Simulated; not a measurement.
Mg2Ge with arsenic replacing Ge: Gradients around a point defect

Defect: arsenic replacing Ge, cell charge +1, 24 atoms; a supercell of Mg2Ge (antifluorite type, Fm-3m) built from a structure deposited in the COD, with the ions relaxed around the defect (PBE).

Space group Fm-3m (No. 225); a = 12.7560 Å.

```
site  Wyckoff  site symmetry       x       y       z
 Mg1      32f            .3m  0.1280  0.1280  0.1280
 Mg4      32f            .3m  0.6241  0.3759  0.3759
  As       4a           m-3m  0.0000  0.0000  0.0000
Ge18      24d           m.mm  0.2500  0.2500  0.0000
Ge24       4b           m-3m  0.5000  0.5000  0.5000
```

One atom of each set is listed; the run and its k-mesh use a cell of 24 atoms with edges of 9.02, 9.02, 9.02 Å.

The numbers come from a DFT calculation (r2SCAN, plane waves and PAW, scalar-relativistic, 500 eV cutoff, Γ-centred 3×3×3 k-points, Fermi–Dirac smearing 0.01 eV, cell charge +1).

C_Q = eQV_zz/h, which is 24.18 MHz for Q = 1 b and V_zz = 10²¹ V/m²; η = (V_xx − V_yy)/V_zz.

Moments used: Q(75As) = 311.0 mb; Q(25Mg) = 199.4 mb; Q(73Ge) = -196.0 mb.

Q: What gradients do the nuclei at and around the defect feel?

A: The run is not spin-polarised.

```tsv
site	atoms alike	distance (Å)	V_zz (10²¹ V/m²)	η	C_Q (MHz)
As	1	0.00	0.00	–	0
Mg1	8	2.83	0.90	0.00	4.33
Ge18	6	4.51	0.97	0.17	-4.61
Mg4	8	5.29	-0.14	0.00	-0.679
Ge24	1	6.38	0.00	–	0
```

In the pure host every site is cubic and has no gradient, so all of these come from the defect and its images.

The impurity has 8 Mg at 2.83 Å.

The defect repeats with the cell of 24 atoms, so it feels its images. Ge18, Mg4 and Ge24 lie about as near to a second image as to the first, so V_zz and η there (zeros too) aren't those beside a lone defect. The relaxation keeps the site symmetry m-3m of the start, so the impurity can't leave its site; a start off the site could end lower. A uniform background compensates the cell's charge. With a gap of 0.3 eV on this mesh, small gradients can still move by 0.1 × 10²¹ V/m² or more as the k-mesh gets denser.

The run behind this (24 atoms in its input) took 2.5 min on one thread of Intel Xeon at 2.5 GHz (Skylake/Cascade Lake), with a peak memory of 2.5 GiB. Launch command: `dft run input.yaml --threads 1 --pin off --max-ram 3072MiB --backend cpu --events-out ev --progress --plain --runs-dir out`. The machine was shared with other jobs. The program was a development build.
